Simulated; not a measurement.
Input

```yaml
crystal:
  lattice:
    - [-1.5645827244, 1.5645827244, 1.5645827244]
    - [1.5645827244, -1.5645827244, 1.5645827244]
    - [1.5645827244, 1.5645827244, -1.5645827244]
  atoms:
    - { symbol: Rh, position: [0.0, 0.0, 0.0] }
hamiltonian:
  xc: blyp
  pseudopotentials:
    kind: paw
    paw:
      Rh: "pseudopotentials/Rh.paw"
basis:
  ecutwfc: 420
  fft_grid_basis: typed
kpoints:
  mp_grid: { grid: [23, 23, 23], shift: [0, 0, 0] }
magnetization:
  spin_polarized: false
scf:
  occupations: { method: fermi_dirac, width: 0.1 }
```

Terminal output

```
Engine: dft, aarch64-unknown-linux-gnu
Pseudopotentials: kind: paw
Pseudopotential: Rh, paw, valence charge 17, recommended cutoff 420 eV (normal) 
Functional definition: BLYP
  parameter beta = 0.0042
  parameter a = 0.04918
  parameter b = 0.132
  parameter c = 0.2533
  parameter d = 0.349
  exchange = b88_x(beta = beta)
  correlation = lyp_c(a = a, b = b, c = c, d = d)
Crystal: 1 atoms, lattice volume = 15.320 Å³
Basis set: ecut = 420 eV, 321 PW (Γ), exchange–correlation on 40×40×40 points (8 copies of the dense FFT grid, shifted against one another)
Bands: 13, of which v1, the nominal top of the filled ones, is band 9 counted from 1 (8 counted from 0)
Symmetry: 48 space group operations
Space group: Im-3m (ITA 229), of the structure as read, at distance tolerance 2.5e-5 Å
k-points: 364 of 12167
Non-local potential: Rh, projectors of the file, l = 0: 3, l = 1: 2, l = 2: 2, l = 3: 1
PAW form: soft (Blöchl's): semilocal exchange-correlation on the pseudo side does not see the compensation charge
PAW frozen core: Rh, regenerated for the run's functional, and the local potential with it (the file was generated under x = pbe(κ = 0.804, μ = 0.2195149727645171), c = pbe(β = 0.06672455060314922))
PAW one-centre angular grid: Rh, 590 points (default); XC on 64 Gauss nodes
Initial density: superposition of atomic densities (neutral atoms: chi_scale 0, normalization atom), corrected by the library's trained network
Initial wavefunctions: pseudopotential atomic-orbital guess
Functional: x = b88, c = lyp
SCF iter   1: F=—  HF=-6416.852186 eV  |F-HF|=—  |Δ(HF+E_count)|=         —  Δρ=1.54e-2  dr2=3.75e-2  ethr=1.77e-3  ⟨swp⟩=4.9  Hψ=25875  notcnv=0
SCF iter   2: F=—  HF=-6416.845141 eV  |F-HF|=—  |Δ(HF+E_count)|=   7.05e-3  Δρ=7.34e-3  dr2=5.12e-3  ethr=2.21e-4  ⟨swp⟩=2.7  Hψ=11257  notcnv=0
SCF iter   3: F=—  HF=-6416.843780 eV  |F-HF|=—  |Δ(HF+E_count)|=   1.36e-3  Δρ=2.28e-3  dr2=3.18e-4  ethr=3.01e-5  ⟨swp⟩=2.2  Hψ=6616  notcnv=0
SCF iter   4: F=—  HF=-6416.843942 eV  |F-HF|=—  |Δ(HF+E_count)|=   1.62e-4  Δρ=2.04e-4  dr2=2.26e-6  ethr=1.87e-6  ⟨swp⟩=2.1  Hψ=7171  notcnv=0
SCF iter   5: F=—  HF=-6416.843941 eV  |F-HF|=—  |Δ(HF+E_count)|=   9.69e-7  Δρ=1.24e-5  dr2=1.03e-8  ethr=1.33e-8  ⟨swp⟩=2.0  Hψ=7086  notcnv=0
SCF iter   6: F=-6416.843941 eV  HF=-6416.843941 eV  |F-HF|=1.21e-10  |Δ(HF+E_count)|=   7.79e-9  Δρ=1.47e-6  dr2=6.54e-11  ethr=6.06e-11  ⟨swp⟩=1.0  Hψ=12995  notcnv=0
SCF 1 converged in 6 iterations: F = -6416.843941 eV  dr2 = 6.54e-11
SCF converged after 6 iterations
Free energy (F): -6416.843941 eV
Harris-Foulkes:  -6416.843941 eV  (|F-HF|=1.21e-10)
Internal energy: -6416.765459 eV  (E = F + TS)
E sigma→0 (E₀):  -6416.804700 eV
Entropy (-TS):   -0.078482 eV (-78.482 meV/atom)
Fermi energy:    19.801417 eV
--- Per-component energies (eV) ---
  E_band       = -117.595859
  E_kinetic    = 572.689549
  E_local      = -1702.622346  (includes V_loc(G=0)·N_el)
  E_nonlocal   = 356.164545
  E_hartree    = 599.943711
  E_xc         = -217.895652
  E_vxc        = -272.704221  (∫ρ·V_xc dr)
  E_paw        = -3605.214019  (= ΣΔE_a)
  E_vpaw       = -271.011756  (= ΣTr[D̂ρ^β])
  E_aug_tail   = 0.000834  (compensation charges beyond the density's cutoff)
  E_ewald      = -2419.920152
  E_core_change = 0.088071  (= ΣΔE_core)
  E_smearing   = -0.078482  (= −TS)
  E_closure    = 0.000000  (closes the sum)
  Σ components = -6416.843941   (vs F -6416.843941, Δ=0.00e0)
```

Run time: the run behind this needed 1.9 s on 2 threads (processor not recorded). The program was a development build.
